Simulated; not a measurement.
All-electron card of CrN

```xyz
2
Lattice="0.0000 2.0731 2.0731 2.0731 0.0000 2.0731 2.0731 2.0731 0.0000" Properties=species:S:1:pos:R:3 pbc="T T T"
Cr    0.0000    0.0000    0.0000
N     2.0731    2.0731    2.0731
```

Atom numbers follow the list: Cr1, N2.

The conventional cell has a = 4.146 Å, b = 4.146 Å, c = 4.146 Å, α = 90.00°, β = 90.00°, γ = 90.00°. Cr (atom 1) has 6 N at 2.07 Å as nearest neighbours. Around N (atom 2) lie 6 Cr at 2.07 Å.

The structure comes from a relaxation in the same program, started in the rocksalt type, and has space group Fm-3m. Whether it is a known phase or the ground state wasn't checked.

The magnetic state is the one reached from the start moments; no search over orders was made, so it needn't be the ground state.

Methods: DFT, PBE, all-electron LAPW, scalar-relativistic; DFT, PBE, PAW with the program's default frozen-core files, scalar-relativistic; DFT, PBE, all-electron PAW with datasets made for the crystal, scalar-relativistic.

For LAPW: a Γ-centred 13×13×13 k mesh, Fermi–Dirac smearing of 0.08 eV, basis error target 1 meV/atom, spin-polarised from start moments Cr1 3 μB. PAW takes a cutoff of 420 eV at this cell. The crystal-made all-electron datasets (AE datasets) take a cutoff of 420 eV at this cell. The runs share mesh, smearing and spin set-up. Values come from LAPW unless marked.

```json
{
  "Pressure at this cell": "0.24 GPa",
  "Band gap": "none: bands cross the Fermi level, a metal",
  "Moment of the cell": "2.48 μB",
  "Moments in the spheres": "Cr1 2.35, N2 -0.01 μB",
  "Density of states at the Fermi level (0.2 eV bin)": "3.12 states/eV per cell",
  "Löwdin charges (with 0.06 e of the cell spilling out of the atomic basis, so their sizes and signs hang on that basis)": "Cr1 0.86, N2 -0.80 e",
  "Bader charges (from the PAW run)": "Cr1 +1.49, N2 -1.49 e",
  "Contact hyperfine fields (crystal-made datasets)": "Cr1 -13.2, N2 -1.1 T, core polarisation included, positive along the moment of the spin-up electrons",
  "Volume per atom": "8.91 Å³"
}
```

Cost: 3 timed runs behind this (inputs of 2 atoms) took 19 to 39 s of wall time each, on one thread (processor not recorded). The program was a development build.
